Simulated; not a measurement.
Method: DFT PBE, scalar-relativistic, plane waves, PAW. All cells share a 420 eV cutoff and Γ-centred k meshes spaced at most about 0.3 Å⁻¹ (about 0.25 or finer for metals, 2π included). No spin polarisation.

These are static total energies at zero pressure.

Question: Which of these relaxed structures of Ta2AlN2 is the lowest in energy?
A.

```
CELL_PARAMETERS angstrom
3.12418 -3.83747 0.00000
3.12418 3.83747 0.00000
0.00000 0.00000 2.86451
ATOMIC_POSITIONS crystal
Ta 0.66552 0.33448 0.50000
Ta 0.33448 0.66552 0.50000
Al 0.00000 0.00000 0.00000
N 0.68113 0.68113 0.00000
N 0.31887 0.31887 0.00000
```

B.

```
CELL_PARAMETERS angstrom
-1.50715 1.50715 8.11294
1.50715 -1.50715 8.11294
1.50715 1.50715 -8.11294
ATOMIC_POSITIONS crystal
Ta 0.18392 0.18392 0.00000
Ta 0.81608 0.81608 0.00000
Al 0.00000 0.00000 0.00000
N 0.32228 0.32228 0.00000
N 0.67771 0.67771 0.00000
```

Answer: B. The other, A, lies 0.61 eV/atom higher. Forms: B I4/mmm; A Cmmm. Counting N atoms around Al and Ta (those within 1.25 times the shortest such distance or 1.15 times the sum of covalent radii; the shortest distance is added where it is long for a bond): B has Ta 5, Al 8 from 3.6 Å; A has Ta 4, Al 2. Both come from invented guesses.

These runs have no spin–orbit coupling, which can matter for Ta. A magnetic state wasn't ruled out in cells without spin, among them I4/mmm, Cmmm. Cells relaxed within their symmetry can be saddle points. Some types were kept out of the candidates beforehand, so the set may lack a known form.
